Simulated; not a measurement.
Input and command of a calculation (plane waves; scalar-relativistic PAW potentials unless the input names others):

```yaml
crystal:
  lattice:
    - [0.0, 4.9369535464, 4.9369535464]
    - [4.9369535464, 0.0, 4.9369535464]
    - [4.9369535464, 4.9369535464, 0.0]
  atoms:
    - { symbol: Co, position: [0.0, 0.0, 0.0] }
    - { symbol: Co, position: [0.25, 0.25, 0.25] }
    - { symbol: Ru, position: [0.125, 0.125, 0.125] }
    - { symbol: Ru, position: [0.625, 0.125, 0.125] }
    - { symbol: Ru, position: [0.125, 0.125, 0.625] }
    - { symbol: Ru, position: [0.125, 0.625, 0.125] }
basis:
  ecutwfc: "80 eV"
kpoints:
  mp_grid: { grid: [8, 8, 8] }
hamiltonian:
  xc: r2scan
scf:
  occupations: { method: gaussian, width: 0.1 }
  max_iter: 50
output:
  forces: true
  eigenvalues: true
  stress: true
```

```bash
dft run input.yaml --threads 1 --pin off --max-ram 2560MiB --backend cpu --events-out ev --progress --plain --runs-dir out
```

Abridged log:
```
Pseudopotentials: kind: paw
Pseudopotential: Co, paw, valence charge 17, recommended cutoff 500 eV (meta_gga)
Pseudopotential: Ru, paw, valence charge 16, recommended cutoff 500 eV (meta_gga)
Functional definition: r2SCAN
Crystal: 6 atoms, lattice volume = 240.662 Å³
Basis set: ecut = 80 eV, 387 PW (Γ), exchange–correlation on 96×96×96 points (64 copies of the dense FFT grid, shifted against one another)
Bands: 59, of which v1, the nominal top of the filled ones, is band 49 counted from 1 (48 counted from 0)
Symmetry: 48 space group operations
Space group: Fd-3m (ITA 227), of the structure as read, at distance tolerance 6.2e-5 Å
k-points: 29 of 512
Initial density: superposition of atomic densities (neutral atoms: chi_scale 0, normalization atom), corrected by the library's trained network
Initial wavefunctions: pseudopotential atomic-orbital guess
Functional: x = r2scan, c = r2scan; τ floored in thin density (d = 2e-4 eV/Å³)
SCF iter   1: F=—  HF=-32377.550360 eV  |F-HF|=—  |Δ(HF+E_count)|=         —  Δρ=1.23e0  dr2=2.89e3  dr2_τ=1.44e2  ethr=1.77e-3  ⟨swp⟩=8.8  Hψ=7189  notcnv=0
SCF iter   2: F=—  HF=-30772.481611 eV  |F-HF|=—  |Δ(HF+E_count)|=    1.61e3  Δρ=1.94e-1  dr2=9.16e1  dr2_τ=2.37e1  ethr=1.77e-3  ⟨swp⟩=11.0  Hψ=15520  notcnv=0  defer=72
SCF iter   3: F=—  HF=-30736.876263 eV  |F-HF|=—  |Δ(HF+E_count)|=    3.56e1  Δρ=3.67e-2  dr2=6.80e0  dr2_τ=1.67e-1  ethr=1.77e-3  ⟨swp⟩=5.4  Hψ=4770  notcnv=0  defer=80
SCF iter   4: F=—  HF=-30733.674695 eV  |F-HF|=—  |Δ(HF+E_count)|=    3.20e0  Δρ=7.67e-3  dr2=1.80e-1  dr2_τ=1.47e-2  ethr=1.77e-3  ⟨swp⟩=4.1  Hψ=3616  notcnv=0  defer=71
SCF iter   5: F=—  HF=-30733.613577 eV  |F-HF|=—  |Δ(HF+E_count)|=   6.11e-2  Δρ=6.08e-4  dr2=1.15e-3  dr2_τ=9.87e-5  ethr=1.84e-4  ⟨swp⟩=3.0  Hψ=3220  notcnv=0  defer=69
SCF iter   6: F=—  HF=-30733.613562 eV  |F-HF|=—  |Δ(HF+E_count)|=   1.54e-5  Δρ=7.89e-5  dr2=2.26e-5  dr2_τ=6.35e-7  ethr=1.18e-6  ⟨swp⟩=2.2  Hψ=2937  notcnv=0  defer=68
SCF iter   7: F=—  HF=-30733.613546 eV  |F-HF|=—  |Δ(HF+E_count)|=   1.57e-5  Δρ=6.91e-6  dr2=4.52e-7  dr2_τ=8.81e-9  ethr=2.31e-8  ⟨swp⟩=2.2  Hψ=2392  notcnv=0  defer=68
SCF iter   8: F=-30733.613546 eV  HF=-30733.613546 eV  |F-HF|=9.79e-9  |Δ(HF+E_count)|=   2.00e-7  Δρ=1.54e-6  dr2=1.40e-8  dr2_τ=3.91e-10  ethr=1.02e-10  ⟨swp⟩=15.5  Hψ=8125  notcnv=0
Error: refused after 8 iterations: one_centre_occupation = 2.63e0 (threshold 2.00e0); read on the Ru atom at site 4 (counted from 0), in its partial waves of l = 1. The loop had accepted its state. The figure is how many electrons the atom's PAW partial-wave expansion lays in one spin orbital inside its sphere. Of a state that the partial waves describe, at an atom whose sphere does not reach far into another's, it is at most what a level can hold: about one, and more with the corrected tetrahedra; the threshold leaves room over one. Most likely the run has filled a ghost state, a level that t ...
```

What is wrong with this input?

The fault is a cutoff far too low (basis.ecutwfc: 500 → "80 eV", the first being the value of the sound run). Setting it back cures it. The log, from which this was withheld above, says: «Warning: basis.ecutwfc = 80 eV is below the records' recommended 500 eV, and the density's cutoff is lower with it unless basis.ecutrho_ratio is high enough to keep the records' density cutoff: compare with a run at a higher cutoff» The SCF loop closed, but the program refused the state that it reached. A reference run on usual settings, whose relaxation ended at this geometry, converged, and the end of its own relaxation has pressure 0.04 GPa, largest force 0.000 eV/Å, no gap on the mesh.

Time: 3.2 s on 1 thread of Intel(R) Xeon(R) 6975P-C (Granite Rapids) (shared host), peak memory 0.39 GiB.